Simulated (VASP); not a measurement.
Write the native input for VASP 6.6.1 that does the following.

```
Task                   : single point
Functional             : PBE
Potentials or basis    : VASP PAW PBE potentials, release 64 (Si, S)
Cutoff                 : 520 eV
k mesh                 : 18 × 18 × 18
Occupations            : gaussian, width 0.1 eV
Spin                   : no spin polarisation
Dipole correction      : no
Further INCAR settings : ALGO = Fast; EDIFF = 1e-06; NBANDS = 15
```

The structure of SiS2 lies in POSCAR:

```
SiS2
1.0
   -1.7876479002      1.7876479002      5.1462310055
    1.7876479002     -1.7876479002      5.1462310055
    1.7876479002      1.7876479002     -5.1462310055
Si S
1 2
Direct
    0.0000000000      0.0000000000      0.0000000000
    0.6021656942      0.6021656942      0.0000000000
    0.3978343058      0.3978343058      0.0000000000
```

The cell was built by a generator and needn't be a form met in nature.

The cell isn't the ideal one: species swapped into the TaPd2 type (Immm, No. 71).

One way to write it, as run:

INCAR

```
SYSTEM = SiS2
PREC = Accurate
ENCUT = 520
EDIFF = 1E-6
ISMEAR = 0
SIGMA = 0.1
LREAL = .False.
LASPH = .True.
NELM = 100
ALGO = Fast
ISIF = 2
LWAVE = .False.
LCHARG = .False.
GGA = PE
NBANDS = 15
```

KPOINTS

```
regular mesh
0
Gamma
  18 18 18
  0 0 0
```

Potentials or basis: VASP PAW PBE potentials, release 64 (Si, S).

The run is started by

```sh
$ cat potpaw_PBE.64/Si/POTCAR potpaw_PBE.64/S/POTCAR > POTCAR
$ mpirun -np 1 vasp_std > vasp.out
```

It gave:

```yaml
Pressure: -0.2 GPa
Largest_force: 0.110 eV/Å
Band_gap_on_the_k_mesh: none (metal or under the smearing width)
```

Wall time 7.7 min on 1 thread of Intel(R) Xeon(R) 6975P-C (Granite Rapids), on a shared host, peak memory 0.6 GiB.
